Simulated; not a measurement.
**InSe: relaxing the atoms in a fixed cell**

Aim: in InSe, a structure type of another compound, with these elements put in, relax the atoms in a fixed cell, then read levels, charges and fields where it ends.

Method: DFT, PBE, no spin polarisation, plane waves, PAW.

Symmetry: Pnma, No. 62, orthorhombic system. Conventional cell: a = 11.006 Å, b = 4.075 Å, c = 4.594 Å, α = 90.00°, β = 90.00°, γ = 90.00°. Around In (site symmetry m) lie 3 Se at 2.64 to 2.67 Å. Se (site symmetry m) has 3 In at 2.64 to 2.67 Å as nearest neighbours.

In its conventional cell, by symmetry (the run takes the cell typed in the input):

```cif
data_structure
_symmetry_space_group_name_H-M 'Pnma'
_symmetry_Int_Tables_number 62
_cell_length_a 11.0061
_cell_length_b 4.0748
_cell_length_c 4.5940
_cell_angle_alpha 90.000
_cell_angle_beta 90.000
_cell_angle_gamma 90.000
_cell_volume 206.03
loop_
_atom_site_label
_atom_site_type_symbol
_atom_site_symmetry_multiplicity
_atom_site_Wyckoff_symbol
_atom_site_fract_x
_atom_site_fract_y
_atom_site_fract_z
_atom_site_occupancy
In1 In 4 c 0.12100 0.25000 0.12500 1
Se1 Se 4 c 0.85500 0.25000 0.50500 1
```

It starts from an earlier solution of the starting cell (checkpoint.read).

The structure above is the start of the run; the results belong to its end.

| quantity | value |
| --- | --- |
| moves | 6 |
| energy gained | 49.0 meV/atom |
| largest move | 0.36 Å (In) |
| space group (0.01 Å), before / after | Pnma / Pnma |
| pressure left in the fixed cell | 1.3 GPa |
| character | metal |
| density of states, mean within 0.25 eV of the Fermi level | 4.2 per eV per cell |
| Bader charges | In +0.73, Se -0.73 e |

**Reading.** In the fixed cell the largest move of an atom is 0.36 Å; the energy fell by 49.0 meV per atom. The run held to 8 symmetry operations, so a lower structure without them is not ruled out. It is a metal; within 0.25 eV of the Fermi level the density of states averages 4.2 per eV per cell, mostly Se p (54 %), In s (23 %) and In p (19 %). In loses most charge (+0.73 e on average) and Se gains most (-0.73 e).

Caveats: the SCF threshold is loose for a stress.

Which input would start the first run of this session?

One input that does so (others would too):

input.yaml reads:

```yaml
crystal:
  lattice:
    - [4.593984, 0.0, 0.0]
    - [0.0, 11.006119, 0.0]
    - [0.0, 0.0, 4.074808]
  atoms:
    - { symbol: In, position: [0.125, 0.121, 0.25] }
    - { symbol: In, position: [0.875, 0.879, 0.75] }
    - { symbol: In, position: [0.625, 0.379, 0.75] }
    - { symbol: In, position: [0.375, 0.621, 0.25] }
    - { symbol: Se, position: [0.505, 0.855, 0.25] }
    - { symbol: Se, position: [0.495, 0.145, 0.75] }
    - { symbol: Se, position: [0.005, 0.645, 0.75] }
    - { symbol: Se, position: [0.995, 0.355, 0.25] }
  symmetry: { tolerance: 0.0003 }
kpoints:
  mp_grid: { grid: [6, 3, 7], shift: [0, 0, 0] }
magnetization:
  spin_polarized: false
scf:
  occupations: { method: fermi_dirac, width: 0.0407 }
  lower_state_search: "off"
hamiltonian:
  pseudopotentials: { kind: paw }
  xc: pbe
basis:
  ecutwfc: 420
  fft_grid_basis: typed
relax:
  max_steps: 80
output:
  forces: true
  stress: true
  eigenvalues: true
  bader: true
  populations: true
  elf: true
  write_potential: true
  volumetric_format: npy
  dos:
    e_range: [-12, 8]
    de: 0.05
    projected: { site_lists: { In: [In], Se: [Se] } }
  write_density: true
checkpoint:
  read: saved_state
```

Command:

```sh
$ dft run input.yaml --threads 2 --pin off --max-ram 2560MiB --backend cpu --events-out ev --progress --plain --runs-dir out
```

Cost: the run behind this (8 atoms in its input) took 5.5 min of wall time on 2 threads of Arm Neoverse N1, with a peak memory of 0.72 GiB. The host was shared, and the program was a development build.
